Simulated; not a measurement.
Computed with an electronic-structure code, DFT PBE, scalar-relativistic, plane waves, PAW. Several structures of Cd3TePb4 from a search were relaxed, and the powder pattern of one of them was computed from 10° to 70° in 2θ (λ = 1.5406 Å).

Cu Kα1 powder pattern (kinematic, no thermal factors).
```json
{"2θ (°)": "24.33", "relative intensity": "20"}
{"2θ (°)": "28.14", "relative intensity": "50"}
{"2θ (°)": "28.17", "relative intensity": "100"}
{"2θ (°)": "40.24", "relative intensity": "78"}
{"2θ (°)": "40.27", "relative intensity": "39"}
{"2θ (°)": "47.55", "relative intensity": "4"}
{"2θ (°)": "47.60", "relative intensity": "8"}
{"2θ (°)": "49.84", "relative intensity": "42"}
{"2θ (°)": "58.17", "relative intensity": "7"}
{"2θ (°)": "58.26", "relative intensity": "13"}
{"2θ (°)": "64.03", "relative intensity": "4"}
{"2θ (°)": "64.07", "relative intensity": "2"}
{"2θ (°)": "65.87", "relative intensity": "18"}
{"2θ (°)": "65.93", "relative intensity": "18"}
{"2θ (°)": "65.95", "relative intensity": "18"}
```

Problem. Which structure gives it?
A. Space group Im-3m (No. 229), cubic, a = 7.778 Å. Cd is surrounded by 8 Pb at 3.37 Å, 2 Te at 3.89 Å and 4 Cd at 3.89 Å; Te is surrounded by 8 Pb at 3.37 Å and 6 Cd at 3.89 Å; around Pb lie 2 Te at 3.37 Å, 6 Cd at 3.37 Å and 6 Pb at 3.89 Å.
B. Space group Fmm2 (No. 42), orthorhombic, a = 8.783 Å, b = 10.004 Å, c = 10.795 Å. Around Cd on a site of symmetry mm2 lie 2 Cd at 2.98 Å and 6 Pb at 3.19–3.33 Å; Te has 2 Cd at 3.02 Å, 4 Pb at 3.40 Å, 4 Pb at 3.74–3.88 Å and 2 Cd at 3.94 Å; Pb on a site of symmetry 2 has 4 Cd at 3.33–3.43 Å, 2 Te at 3.40 Å, 4 Pb at 3.51–3.58 Å, 2 Cd at 3.98 Å and 2 Pb at 4.39 Å; 2 more sites not described.
C. Space group P4/mmm (No. 123), tetragonal, a = 4.476 Å, c = 12.676 Å. Cd on a site of symmetry 4mm has 6 Pb at 3.10–3.24 Å; Te is surrounded by 6 Pb at 3.16–3.19 Å; around Pb on a site of symmetry 4mm lie 5 Cd at 3.15–3.17 Å and 1 Te at 3.19 Å; 3 more sites not described.

Solution. C. Its strongest line, at 2θ = 28.17°, has d = λ/(2 sin θ) = 3.165 Å and is the (1 1 0) reflection of the conventional P4/mmm cell with a = 4.476 Å, c = 12.676 Å. The others have their strongest lines at 31.8° (Fmm2); 32.5° (Im-3m). In energy it lies 53 meV/atom above the lowest of those shown.

These are computed cells and needn't be stable.

Cost: 3 of the runs behind this (PBE cell relaxation; inputs of 8 atoms) took 75 s to 11 min of wall time each, on 1 to 4 threads of Intel Xeon at 2.7 GHz. Launch command of the longest: `dft run input.yaml --threads 4 --pin off --max-ram 10240MiB --backend cpu --events-out ev --progress --plain --runs-dir out`. The hosts were shared with other jobs. The program was a development build.
